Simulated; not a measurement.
# LaCoO3 (perovskite): a single-point run

Wanted: a converged single-point run for LaCoO3 (perovskite), and a check of what comes out. The structure is shown as the input types it.

Program: an electronic-structure code. Level of theory: DFT PBE, scalar-relativistic, plane waves, PAW. These are calculated values, not measurements.

4 further runs of the same task are left out: 1 for a known fault of the program, 3 that didn't finish.

## (1) Starting point

The structure is cubic, space group Pm-3m (No. 221). The conventional cell has a = 3.837 Å, b = 3.837 Å, c = 3.837 Å, α = 90.00°, β = 90.00°, γ = 90.00°. Around La (site symmetry m-3m) lie 12 O at 2.71 Å. Around Co (site symmetry m-3m) lie 6 O at 1.92 Å. Around O (site symmetry 4/mmm) lie 2 Co at 1.92 Å and 4 La at 2.71 Å.

Structure file:

```cif
data_structure
_symmetry_space_group_name_H-M 'P 1'
_symmetry_Int_Tables_number 1
_cell_length_a 3.8374
_cell_length_b 3.8374
_cell_length_c 3.8374
_cell_angle_alpha 90.000
_cell_angle_beta 90.000
_cell_angle_gamma 90.000
_cell_volume 56.51
loop_
_atom_site_label
_atom_site_type_symbol
_atom_site_fract_x
_atom_site_fract_y
_atom_site_fract_z
_atom_site_occupancy
La1 La 0.00000 0.00000 0.00000 1
Co1 Co 0.50000 0.50000 0.50000 1
O1 O 0.00000 0.50000 0.50000 1
O2 O 0.50000 0.50000 0.00000 1
O3 O 0.50000 0.00000 0.50000 1
```

## (2) The run

input.yaml

```yaml
crystal:
  lattice:
    - [3.8373538682, 0.0, 0.0]
    - [0.0, 3.8373538682, 0.0]
    - [0.0, 0.0, 3.8373538682]
  atoms:
    - { symbol: La, position: [0.0, 0.0, 0.0] }
    - { symbol: Co, position: [0.5, 0.5, 0.5], spin: 4.0 }
    - { symbol: O, position: [0.0, 0.5, 0.5] }
    - { symbol: O, position: [0.5, 0.5, 0.0] }
    - { symbol: O, position: [0.5, 0.0, 0.5] }
basis:
  ecutwfc: 420
  ecutrho_ratio: 4
kpoints:
  mp_grid: { grid: [1, 1, 1] }
hamiltonian:
  xc: pbe
scf:
  occupations: { method: gaussian, width: 0.05 }
  max_iter: 50
output:
  forces: true
  stress: true
magnetization:
  spin_polarized: true
```

Launch:

```console
> dft run input.yaml --threads 4 --pin off --max-ram 8192MiB --backend cpu --events-out ev --progress --plain --runs-dir out
```

**Question.** How will this run end, and is anything wrong with its input?

This run ends as converged, with warnings (given moment on shells, stability check not made). It gives a pressure of 35 GPa, which is large; a structure far from rest gives such values too, whatever the setting.

In the input, kpoints.mp_grid.grid is [1, 1, 1]. Band dispersion is ignored when only one k-point is used.

Run again and compare: set kpoints.mp_grid.grid to [8, 8, 8].

Of two timed runs behind this (inputs of 5 atoms), the shorter needed 2.1 s of wall time and the longer 10 s, on 4 threads of Arm Neoverse V2. Among them: PBE single point, 10 s. The hosts were shared, and the program was a development build.
